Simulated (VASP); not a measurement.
The system is ZrH.

```
CELL_PARAMETERS angstrom
2.41068 0.00000 0.00000
0.00000 3.16924 0.00000
0.00000 0.00000 3.63779
ATOMIC_POSITIONS crystal
Zr 0.50000 0.00000 0.00000
H 0.50000 0.00000 0.50000
```

The cell was built by a generator and needn't be a form met in nature.

| Item | Value |
| --- | --- |
| Program | VASP 6.6.1 |
| Task | relaxation of cell and atoms |
| Functional | PBE |
| Potentials or basis | VASP PAW PBE potentials, release 64 (Zr_sv, H) |
| Cutoff | 520 eV |
| k mesh | 8 × 7 × 6 |
| Occupations | gaussian, width 0.15 eV |
| Spin | no spin polarisation |

At the start: pressure 22.8 GPa; volume 13.90 Å³/atom.

**Question.** How do energy, volume and symmetry change on relaxing?

**Answer.** Over 9 steps the energy falls by 397.1 meV/atom and the volume is 16.89 Å³/atom (+21.5 %); space group P4/mmm (No. 123, to 0.05 Å).

The path:
```csv
step,energy change (eV),largest force (eV/Å),pressure (GPa),volume (Å³)
1,0.0000,0.0000,22.79,27.79
2,-0.7328,0.0000,-3.43,36.26
3,-0.7379,0.0000,-2.63,35.47
4,-0.7782,0.0000,-0.39,34.41
5,-0.7805,0.0000,0.42,33.98
6,-0.7928,0.0000,0.27,33.82
7,-0.7931,0.0000,0.36,33.68
8,-0.7943,0.0000,0.41,33.73
9,-0.7941,0.0000,0.36,33.78
```

Final structure:
```yaml
crystal:
  lattice:
    - [2.94764, 0.00000, 0.00000]
    - [0.00000, 2.98292, 0.00000]
    - [0.00000, 0.00000, 3.84176]
  atoms:
    - { symbol: Zr, position: [0.50000, 0.00000, 0.00000] }
    - { symbol: H, position: [0.50000, 0.00000, 0.50000] }
```

Caveat: the volume moved by over 15 % at a fixed basis, so the end points are rough.

The PBE cell relaxation behind this (2 atoms in its input) took 50 s on one MPI rank of Intel Xeon Platinum 8375C (Ice Lake). The command was `mpirun -np 1 vasp_std > vasp.out`. The host was shared with other jobs, which can slow a run.
